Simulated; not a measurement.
Method: DFT PBE, scalar-relativistic, plane waves, PAW. All cells share a 420 eV cutoff and Γ-centred k meshes spaced about 0.3 Å⁻¹ or finer (0.25 for metals, 2π included). No spin polarisation in the final relaxations.

Each of these unrelaxed guesses is relaxed in cell and atoms within its symmetry. A guess keeps its type if space group and coordination stay and the shape of the cell changes little (axis ratios within about 15 %, angles within 6°); the volume may change.

1. Ge3Br4

```
CELL_PARAMETERS angstrom
2.00000 1.15470 14.20000
-2.00000 1.15470 14.20000
0.00000 -2.30940 14.20000
ATOMIC_POSITIONS crystal
Ge 0.67500 0.67500 0.67500
Ge 0.32500 0.32500 0.32500
Ge 0.50000 0.50000 0.50000
Br 0.73000 0.73000 0.73000
Br 0.27000 0.27000 0.27000
Br 0.13000 0.13000 0.13000
Br 0.87000 0.87000 0.87000
```

2. LaPSe4

```
CELL_PARAMETERS angstrom
-2.89582 3.08888 4.98633
2.89582 -3.08888 4.98633
2.89582 3.08888 -4.98633
ATOMIC_POSITIONS crystal
La 0.00000 0.00000 0.00000
P 0.00000 0.50000 0.50000
Se 0.31500 0.82500 0.91000
Se 0.91500 0.40500 0.09000
Se 0.08500 0.17500 0.49000
Se 0.68500 0.59500 0.51000
```

3. Ga2GeSe2

```
CELL_PARAMETERS angstrom
3.85000 0.00000 0.00000
-1.92500 3.33420 0.00000
0.00000 0.00000 19.00000
ATOMIC_POSITIONS crystal
Ga 0.66667 0.33333 0.65000
Ga 0.33333 0.66667 0.35000
Ga 0.00000 0.00000 0.06400
Ga 0.00000 0.00000 0.93600
Ge 0.33333 0.66667 0.47900
Ge 0.66667 0.33333 0.52100
Se 0.00000 0.00000 0.28900
Se 0.00000 0.00000 0.71100
Se 0.66667 0.33333 0.87400
Se 0.33333 0.66667 0.12600
```

Question: Which guesses survive the relaxation?

Answer: Guesses 1 and 3 keep their type.

```tsv
guess	kept	start group	end group	V start (Å³/atom)	V end	b/a and c/a, end over start	nearest neighbours start	nearest neighbours end
1	yes	R-3m	R-3m	28.1	34.7	1.00, 1.09	Br 1/3, Ge 4/6	Br 1/3, Ge 4/6
2	no	I222	I222	29.7	28.1	1.10, 0.73	La 4, P 4, Se 2	La 8, P 4, Se 1
3	yes	P-3m1	P-3m1	24.4	27.6	1.00, 1.09	Ga 4, Ge 4, Se 3	Ga 4, Ge 4, Se 3
```

Neighbours count within 15 % of an atom's shortest distance; end groups are read at 0.02 Å (0.05 Å in metals).

No dispersion correction is applied, so the spacing and binding between layers, chains or molecules are poorly described (Ge3Br4 R-3m, Ga2GeSe2 P-3m1). With atoms moved at random, Ga2GeSe2 P-3m1 came back. Without a clear test, and held by symmetry: Ge3Br4 R-3m and LaPSe4 I222.

In counts of neighbours, a slash parts the counts of unlike sites.

Cost: 6 of the runs behind this (PBE cell relaxation; inputs of 6 to 10 atoms) took 80 s to 30 min of wall time each (median 9.7 min), on one thread of AMD EPYC (Zen 3) or Intel Xeon at 2.5 GHz (Skylake/Cascade Lake). Launch command: `dft run input.yaml --threads 1 --pin off --max-ram 2560MiB --backend cpu --events-out ev --progress --plain --runs-dir out`. The hosts were shared, so the times are rough. The program was a development build.
